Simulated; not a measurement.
Relaxed free-standing sheet of Ta2N (a trial structure of the M2X type):

```
Ta N
1.0
     3.07011    0.00000    0.00000
    -1.53506    2.65879    0.00000
     0.00000    0.00000   30.00000
Ta N
2 1
Direct
  0.33333 0.66667 0.53931
  0.66667 0.33333 0.46069
  0.00000 0.00000 0.50000
```

All numbers below come from an electronic-structure code, DFT PBE+D3(BJ), scalar-relativistic, plane waves, PAW. Cutoff 420 eV; k points 18×18×1 on the computed 3-atom cell (Γ-centred); Gaussian smearing, width 0.10 eV; no spin polarisation. No periodic images along c.

Question: What do its bands look like near the Fermi level?

Answer: Path Γ–M–K–Γ, 16 steps a segment, one row in 2; levels in eV from the Fermi level, bands counted among those of the PAW valence electrons:

```tsv
k (1/Å)	point	band 15	band 16	band 17	band 18	band 19	band 20
0.000	Γ	-0.92	-0.61	-0.61	1.32	1.44	1.44
0.148		-0.87	-0.80	-0.51	0.97	1.36	1.92
0.295		-1.28	-0.60	-0.25	0.89	1.32	1.84
0.443		-1.45	-0.20	0.15	0.85	1.50	1.90
0.591		-1.30	0.33	0.63	0.85	1.96	2.02
0.739		-1.02	0.90	0.94	1.19	2.06	2.66
0.886		-0.71	1.02	1.43	1.81	1.97	3.26
1.034		-0.42	1.09	1.68	1.93	2.40	3.17
1.182	M	-0.20	1.13	1.59	2.04	2.83	2.93
1.267		-0.22	0.99	1.59	2.03	2.95	2.96
1.352		-0.29	0.72	1.59	2.02	3.00	3.19
1.437		-0.43	0.47	1.62	2.00	3.07	3.25
1.523		-0.64	0.33	1.65	1.94	3.14	3.17
1.608		-0.86	0.25	1.65	1.84	3.07	3.19
1.693		-1.06	0.22	1.60	1.71	3.04	3.21
1.778		-1.24	0.21	1.54	1.58	3.07	3.20
1.864	K	-1.42	0.21	1.52	1.52	3.14	3.14
2.034		-1.02	0.19	1.62	1.72	2.96	3.28
2.205		-0.98	0.00	1.69	1.81	2.95	3.31
2.375		-0.93	-0.50	1.23	2.00	2.63	3.04
2.546		-1.08	-0.74	0.68	1.90	2.06	2.60
2.716		-1.42	-0.54	0.24	1.14	1.61	2.52
2.887		-1.38	-0.63	-0.11	0.95	1.15	2.41
3.058		-0.90	-0.83	-0.48	0.97	1.28	2.09
3.228	Γ	-0.92	-0.61	-0.61	1.32	1.44	1.44
```

Band gap: none (metal or semimetal).

Spin-orbit coupling is left out, which matters for the bands of heavy elements. Spin polarisation was left out, and a magnetic state may lie lower.

Cost: 1 run of about 1.2 core-minutes, on Arm Neoverse V2 (shared hosts).